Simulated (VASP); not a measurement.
# Be: saddle point by the improved dimer method

Be, defect, 15 atoms in the cell. PBE, improved dimer method; PAW potentials Be (PBE set).

Path: a Be atom hops into a neighbouring Be vacancy; Atoms free in the vibrations (from 0): 1, 2, 3, 6, 8.

## Input

INCAR.step1:
```
SYSTEM = Be
PREC = Accurate ; ENCUT = 250
EDIFF = 1E-7 ; ISMEAR = 1
SIGMA = 0.1 ; LREAL = .False.
LASPH = .True. ; NELM = 100
ALGO = Normal ; LWAVE = .False.
LCHARG = .False. ; ISYM = 0
KPAR = 4 ; IBRION = 2
NSW = 100 ; ISIF = 2
EDIFFG = -0.005 ; POTIM = 0.5
```

INCAR.step2, as INCAR.step1 but for:
```
- EDIFF = 1E-7
- EDIFFG = -0.005
+ EDIFF = 1E-6
+ EDIFFG = -0.02
```

INCAR.step3, as INCAR.step2 but for:
```
- IBRION = 2
- NSW = 100
- ISIF = 2
- POTIM = 0.5
+ IBRION = 44
+ NSW = 600
```

INCAR.step4, as INCAR.step3 but for:
```
- EDIFF = 1E-6
- IBRION = 44
- NSW = 600
- EDIFFG = -0.02
+ EDIFF = 1E-7
+ IBRION = 5
+ NFREE = 2
+ POTIM = 0.015
+ NSW = 1
```

KPOINTS:
```
k-points
0
Gamma
  4 4 4
```

POSCAR.step1:
```
Be
1.0
    5.0124838052      0.0000000000      0.0000000000
    0.0000000000      5.0124838052      0.0000000000
    0.0000000000      0.0000000000      5.0124838052
Be
15
Direct
    0.5000000000      0.0000000000      0.0000000000
    0.0000000000      0.5000000000      0.0000000000
    0.0000000000      0.0000000000      0.5000000000
    0.2500000000      0.2500000000      0.2500000000
    0.5000000000      0.5000000000      0.0000000000
    0.5000000000      0.0000000000      0.5000000000
    0.7500000000      0.2500000000      0.2500000000
    0.0000000000      0.5000000000      0.5000000000
    0.2500000000      0.7500000000      0.2500000000
    0.2500000000      0.2500000000      0.7500000000
    0.5000000000      0.5000000000      0.5000000000
    0.7500000000      0.7500000000      0.2500000000
    0.7500000000      0.2500000000      0.7500000000
    0.2500000000      0.7500000000      0.7500000000
    0.7500000000      0.7500000000      0.7500000000
```

POSCAR.step2:
```
Be
1.0
    5.0124838052      0.0000000000      0.0000000000
    0.0000000000      5.0124838052      0.0000000000
    0.0000000000      0.0000000000      5.0124838052
Be
15
Direct
    0.5000000000      0.0000000000      0.0000000000
    0.0000000000      0.5000000000      0.0000000000
    0.0000000000      0.0000000000      0.5000000000
    0.0000000000      0.0000000000      0.0000000000
    0.5000000000      0.5000000000      0.0000000000
    0.5000000000      0.0000000000      0.5000000000
    0.7500000000      0.2500000000      0.2500000000
    0.0000000000      0.5000000000      0.5000000000
    0.2500000000      0.7500000000      0.2500000000
    0.2500000000      0.2500000000      0.7500000000
    0.5000000000      0.5000000000      0.5000000000
    0.7500000000      0.7500000000      0.2500000000
    0.7500000000      0.2500000000      0.7500000000
    0.2500000000      0.7500000000      0.7500000000
    0.7500000000      0.7500000000      0.7500000000
```

POSCAR.step3:
```
Be                                      
1.0
    5.0124838052      0.0000000000      0.0000000000
    0.0000000000      5.0124838052      0.0000000000
    0.0000000000      0.0000000000      5.0124838052
Be
15
Direct
    0.5135311018      0.0045915532      1.0164570056
    0.0125233298      0.5035816589      1.0139285302
    0.0067289285      1.0138633282      0.5019354836
    0.1465926042      0.1342346132      0.1319267323
    0.4995524397      0.4980092591      1.0120215343
    0.4991154777      0.0181545738      0.4997229272
    0.7651000667      0.2510811071      0.2519751239
    0.0223994638      0.5028497817      0.4986588875
    0.2511487812      0.7634352847      0.2595994035
    0.2508025194      0.2509065179      0.7652778379
    0.4966755148      0.4990485376      0.5037338491
    0.7683070796      0.7663566065      0.2531092593
    0.7547069849      0.2545105671      0.7621624309
    0.2437776450      0.7670944819      0.7687866494
    0.7646790870      0.7621588127      0.7665579478

    0.0007836802      0.0881899637      0.0881900855
    0.0881899570      0.0007836160      0.0881900637
    0.0881899480      0.0881899393      0.0007834441
   -0.5354109817     -0.5354109223     -0.5354107706
    0.0007836065      0.0007836156      0.0881901177
    0.0007836123      0.0881899462      0.0007834818
    0.0007859799      0.0881876258      0.0881876271
    0.0881898738      0.0007836206      0.0007835048
    0.0881875588      0.0007859311      0.0881876441
    0.0881875545      0.0881876350      0.0007859360
    0.0007836670      0.0007836051      0.0007834543
    0.0007859967      0.0007859255      0.0881876425
    0.0007859890      0.0881876304      0.0007859291
    0.0881875366      0.0007859373      0.0007859255
    0.0007860215      0.0007859307      0.0007859144
```

POSCAR.step4:
```
Be
1.0
    5.0124838052      0.0000000000      0.0000000000
    0.0000000000      5.0124838052      0.0000000000
    0.0000000000      0.0000000000      5.0124838052
Be
15
Selective dynamics
Direct
    0.5059786990      0.0121867474      0.0136979426  F F F
    0.0127656784      0.5055034257      0.0132366557  T T T
    0.0128051939      0.0125170543      0.5064126543  T T T
    0.1327125795      0.1326741204      0.1338221747  T T T
    0.4966004127      0.4963036812      0.0190943518  F F F
    0.4969122922      0.0178278008      0.4970419991  F F F
    0.7600054268      0.2531477495      0.2541375621  T T T
    0.0186357490      0.4961511062      0.4971795063  F F F
    0.2530822545      0.7598839904      0.2539073550  T T T
    0.2535465952      0.2528474278      0.7611209060  F F F
    0.4995733130      0.4994763398      0.5003906333  F F F
    0.7697637371      0.7688966365      0.2486276432  F F F
    0.7693198098      0.2473181217      0.7701114696  F F F
    0.2476188577      0.7692055891      0.7700802980  F F F
    0.7663204254      0.7659368928      0.7669924509  F F F
```

POSCAR.step5:
```
Be
1.0
    5.0124838052      0.0000000000      0.0000000000
    0.0000000000      5.0124838052      0.0000000000
    0.0000000000      0.0000000000      5.0124838052
Be
15
Selective dynamics
Direct
    0.4999999995      0.0000000003      0.9999999994  F F F
    0.0000000004      0.5000000003      0.9999999994  T T T
    0.0000000004      0.9999999997      0.5000000004  T T T
    0.2336277835      0.2336277803      0.2336277824  T T T
    0.4999999995      0.4999999998      0.9999999991  F F F
    0.4999999997      0.0000000002      0.5000000007  F F F
    0.7663722165      0.2336277799      0.2336277825  T T T
    0.0000000005      0.4999999998      0.5000000007  F F F
    0.2336277829      0.7663722203      0.2336277819  T T T
    0.2336277835      0.2336277804      0.7663722177  F F F
    0.4999999994      0.4999999997      0.5000000008  F F F
    0.7663722170      0.7663722204      0.2336277819  F F F
    0.7663722170      0.2336277797      0.7663722181  F F F
    0.2336277839      0.7663722196      0.7663722172  F F F
    0.7663722163      0.7663722196      0.7663722179  F F F
```

Commands (each step's output is kept before the next begins):
```
cat potpaw_PBE.64/Be/POTCAR > POTCAR
cp INCAR.step1 INCAR
cp POSCAR.step1 POSCAR
mpirun -np 4 vasp_std > vasp.out
cp INCAR.step2 INCAR
cp POSCAR.step2 POSCAR
mpirun -np 4 vasp_std > vasp.out
# the block under the positions in POSCAR is the starting axis: the straight line between the two relaxed ends
cp INCAR.step3 INCAR
cp POSCAR.step3 POSCAR
mpirun -np 4 vasp_std > vasp.out
# POSCAR: the saddle point
cp INCAR.step4 INCAR
cp POSCAR.step4 POSCAR
mpirun -np 4 vasp_std > vasp.out
# POSCAR: the relaxed minimum
cp POSCAR.step5 POSCAR
mpirun -np 4 vasp_std > vasp.out
```

## Result

- Barrier (eV): 0.471
- Barrier with zero-point energies (eV): 0.474
- Imaginary frequency (cm⁻¹): 252
- Imaginary modes at the saddle: 1
- Attempt frequency (THz): 5.3
- Force evaluations of the dimer: 45
- Largest force left (eV/Å): 0.0191

Vibrations (cm⁻¹; a negative value is imaginary):

| Mode | Minimum | Saddle |
|---|---|---|
| 1 | 670 | 767 |
| 2 | 662 | 747 |
| 3 | 602 | 665 |
| 4 | 587 | 618 |
| 5 | 580 | 572 |
| 6 | 567 | 557 |
| 7 | 513 | 542 |
| 8 | 485 | 487 |
| 9 | 437 | 483 |
| 10 | 430 | 419 |
| 11 | 384 | 407 |
| 12 | 362 | 400 |
| 13 | 355 | 355 |
| 14 | 346 | 336 |
| 15 | 333 | -252 |

Harmonic rate, classical:

| Temperature (K) | Jumps per second |
|---|---|
| 300 | 6.4e+04 |
| 600 | 5.8e+08 |
| 900 | 1.2e+10 |

The cell is Be (16 atoms) with one Be atom missing.

The host is body-centred Be, which isn't the element's stable structure.

Limits: the cell holds 15 atoms, so the vacancy or interstitial meets its own images and the barrier isn't that of a lone defect; the attempt frequency counts five atoms alone, the hopping one and four around it, while all others are held.

VASP 6.6.1 took 846 s on 4 cores (Intel Xeon Platinum 8259CL @ 2.50GHz (Skylake/Cascade Lake)), a shared host.
